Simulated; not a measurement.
Free-standing sheet of LuSI, relaxed with PBE+D3(BJ):

```
Lu S I
1.0
     3.90626    0.00000    0.00000
    -1.95313    3.38292    0.00000
     0.00000    0.00000   32.00000
Lu S I
1 1 1
Direct
  0.00000 0.00000 0.50944
  0.33333 0.66667 0.54979
  0.33333 0.66667 0.44076
```

All runs: unnamed code, plane waves and PAW. First level: PBE+D3(BJ), scalar-relativistic. Settings: cutoff 420 eV, Γ-centred mesh 9×9×1 on the computed 3-atom cell, Gaussian smearing of 0.02 eV; no spin polarisation. No periodic images along c.

```
Band gap on the sampled k points                  : 2.43 eV
Least direct gap                                  : 2.78 eV
Ionisation potential from the Kohn-Sham band edge : 6.97 eV (top face), 5.99 eV (bottom face)
Electron affinity from the Kohn-Sham band edge    : 4.55 eV (top face), 3.56 eV (bottom face)
```

Q: What does r2SCAN give at the same atoms (9×9×1 mesh, 500 eV)?

A: Band gap on the sampled k points 2.80 eV; least direct gap 3.13 eV; ionisation potential from the Kohn-Sham band edge 7.33 eV (top face), 6.30 eV (bottom face); electron affinity from the Kohn-Sham band edge 4.54 eV (top face), 3.51 eV (bottom face).

Spin-orbit coupling is left out, which matters for the bands of heavy elements. The sheet is a generated trial structure of the 1H type, which may not exist. An odd k mesh misses the midpoints of the zone's edges, so a slab's gap and band edges read on it can be off.

Wall-clock times with 3 atoms in the input: PBE+D3(BJ) cell relaxation, 24 s; r2SCAN single point, 41 s. They ran on 2 threads of Arm Neoverse V1. Launch command: `dft run input.yaml --threads 2 --pin off --max-ram 5632MiB --backend cpu --events-out ev --progress --plain --runs-dir out`. This isn't a like-for-like benchmark. The hosts were shared, and the program was a development build.
